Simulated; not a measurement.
Settings compared: Fe

The command:

```bash
dft run input.yaml --threads 1 --pin off --max-ram 2560MiB --backend cpu --events-out ev --progress --plain --runs-dir out
```

The input file (plane waves):

```yaml
crystal:
  lattice:
    - [-1.458387, 1.458387, 1.458387]
    - [1.458387, -1.458387, 1.458387]
    - [1.458387, 1.458387, -1.458387]
  atoms:
    - { symbol: Fe, position: [0.0, 0.0, 0.0] }
  symmetry: { tolerance: 0.0003 }
kpoints:
  mp_grid: { grid: [9, 9, 9], shift: [0, 0, 0] }
magnetization:
  spin_polarized: false
scf:
  occupations: { method: fermi_dirac }
hamiltonian:
  pseudopotentials: { kind: paw }
  xc: r2scan
basis:
  ecutwfc: 500
output:
  forces: true
  stress: true
  eigenvalues: true
```

Origin of the cell: a known structure type with other elements, at an estimated volume, so it need not be a known compound.

The smearing width isn't typed, so it takes its default of 0.1 eV.

Output of this run (shortened):

```
SCF iter   1: F=—  HF=-4484.524287 eV  Δρ=9.99e-3  dr2=4.34e-3  dr2_τ=2.04e-2
SCF iter   2: F=—  HF=-4484.562384 eV  Δρ=1.73e-2  dr2=2.17e-2  dr2_τ=1.63e-4
SCF iter   3: F=—  HF=-4484.558875 eV  Δρ=4.90e-3  dr2=4.02e-4  dr2_τ=5.85e-5
SCF iter   4: F=—  HF=-4484.559679 eV  Δρ=3.11e-3  dr2=7.36e-4  dr2_τ=6.31e-6
SCF iter   5: F=—  HF=-4484.559564 eV  Δρ=4.58e-4  dr2=1.37e-5  dr2_τ=1.71e-7
SCF iter   6: F=—  HF=-4484.559544 eV  Δρ=1.45e-4  dr2=1.60e-6  dr2_τ=2.31e-8
SCF iter   7: F=-4484.559544 eV  HF=-4484.559544 eV  Δρ=1.73e-5  dr2=2.30e-8  dr2_τ=3.24e-10
SCF 1 converged in 7 iterations: F = -4484.559544 eV  dr2 = 2.30e-8
SCF converged after 7 iterations
Free energy (F): -4484.559544 eV
Harris-Foulkes:  -4484.559544 eV  (|F-HF|=1.81e-8)
Internal energy: -4484.432379 eV  (E = F + TS)
E sigma→0 (E₀):  -4484.495961 eV
Entropy (-TS):   -0.127165 eV (-127.165 meV/atom)
Fermi energy:    16.550581 eV
--- Per-component energies (eV) ---
  E_band       = -262.976371
  E_kinetic    = 348.476878
  E_local      = -2169.352033  (includes V_loc(G=0)·N_el)
  E_nonlocal   = 219.086518
  E_hartree    = 905.305851
  E_xc         = -112.303194
  E_vxc        = -166.764789  (∫ρ·V_xc dr)
  E_paw        = -1375.669247  (= ΣΔE_a)
  E_vpaw       = -317.059036  (= ΣTr[D̂ρ^β])
  E_aug_tail   = 0.000248  (compensation charges beyond the density's cutoff)
  E_vtau       = 12.033393  (kinetic-family band-sum trace: ∫τ·v_τ [+ j·A + Jᵃ·Aᵃ] dr)
  E_ewald      = -2299.687926
  E_core_change = -0.289475  (= ΣΔE_core)
  E_smearing   = -0.127165  (= −TS)
  Σ components = -4484.559544   (vs F -4484.559544, Δ=0.00e0)
--- Forces (eV/Å), atoms counted from 1 ---
  atom   1  Fe    -0.000000     0.000000    -0.000000
  max |Σ_I F_I| component: 0.0 eV/Å
--- Stress (GPa, compression-positive) ---
      -36.785805      -0.000000      -0.000000
        0.000000     -36.785805       0.000000
       -0.000000       0.000000     -36.785805
  P = ⅓ Tr σ = -36.7858 GPa (-367.858 kbar)
```

The same input was run again with these changes:

1. `scf.lower_state_search` default → light; `magnetization` { spin_polarized: false } → { spin_polarized: true } (starts: small); `scf.initial_density.chi_scale` default → 0.3; typed moments: Fe1 0.2
2. `basis.ecutwfc` 500 → "450 eV"
3. `scf.mixing` default → { algorithm: broyden, beta: 0.95, ndim: 1, preconditioner: none }; `scf.max_iter` default → 80

```json
{"run": "base", "end": "converged", "SCF iterations": "7", "P (GPa)": "-36.79", "max force component (eV/Å)": "0.000", "gap on mesh (eV)": "none", "moment (μB)": "–", "ΔE(σ→0) (meV/atom)": "0"}
{"run": "1", "end": "converged", "SCF iterations": "15", "P (GPa)": "-9.51", "max force component (eV/Å)": "0.000", "gap on mesh (eV)": "none", "moment (μB)": "2.66", "ΔE(σ→0) (meV/atom)": "-1369.25"}
{"run": "2", "end": "converged", "SCF iterations": "7", "P (GPa)": "-36.78", "max force component (eV/Å)": "0.000", "gap on mesh (eV)": "none", "moment (μB)": "–", "ΔE(σ→0) (meV/atom)": "2.04"}
{"run": "3", "end": "converged", "SCF iterations": "8", "P (GPa)": "-36.79", "max force component (eV/Å)": "0.000", "gap on mesh (eV)": "none", "moment (μB)": "–", "ΔE(σ→0) (meV/atom)": "0.00"}
```

Energies are compared only where functional, datasets, charge and starting cell are the same.

Caveats of the base run: no spin polarisation, so a magnetic state may lie lower; the given cell is far from equilibrium, with atoms too close or a volume far off; the k mesh is coarse if the cell is a metal.

Run 1: one start, so the magnetic state may not be the lowest.
Run 2: the cutoff lies below the datasets' advice.

Time of the base run: 1 s on 1 thread of Arm Neoverse V2, on a shared host, peak memory 0.28 GiB, from the program's own first density.
